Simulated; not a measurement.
A crystal relaxed with r2SCAN in a plane-wave code has space group P3m1 (No. 156) and a = 3.050 Å, c = 5.442 Å.

```
atom  site       x       y       z
  Be    1b  0.3333  0.6667  0.0146
  Cd    1c  0.6667  0.3333  0.5217
  Xx    1b  0.3333  0.6667  0.2986
  Xx    1c  0.6667  0.3333  0.9151
```

The r2SCAN gap is direct at Γ: 1.27 eV. The HSE06 gap is direct at Γ: 2.26 eV. With PBE the gap is 0.88 eV and direct, at Γ. Meshes: r2SCAN 12×12×6, HSE06 6×6×4, PBE 12×12×6. r2SCAN's ε∞ is 4.3 along x and y, 4.8 along z.

**Question.** Which element is Xx?
A. Te
B. O
C. Se
D. S

**Answer.** B. Xx is O: BeCdO2 as one 4-atom ordering (P3m1) on the wurtzite lattice. Be is surrounded by 4 O at 1.55–1.84 Å; Cd is surrounded by 4 O at 2.14 Å; O is surrounded by 1 Be at 1.55 Å and 3 Cd at 2.14 Å; O is surrounded by 3 Be at 1.84 Å and 1 Cd at 2.14 Å.

Note: simulated data, non-magnetic, for a generated structure that need not be the stable one.

Spin-orbit coupling is left out.

The meshes of the hybrids are coarse, so their gaps aren't converged to the digits shown.

Run times: 7 timed runs behind this (inputs of 4 atoms) needed 7.6 s to 3.3 min of wall time each (median 56 s), on 2 threads of Arm Neoverse V1. For example: PBE band structure, 7.6 s; PBE relaxation, 61 s. This isn't a like-for-like benchmark. The hosts were shared with other jobs. The program was a development build.
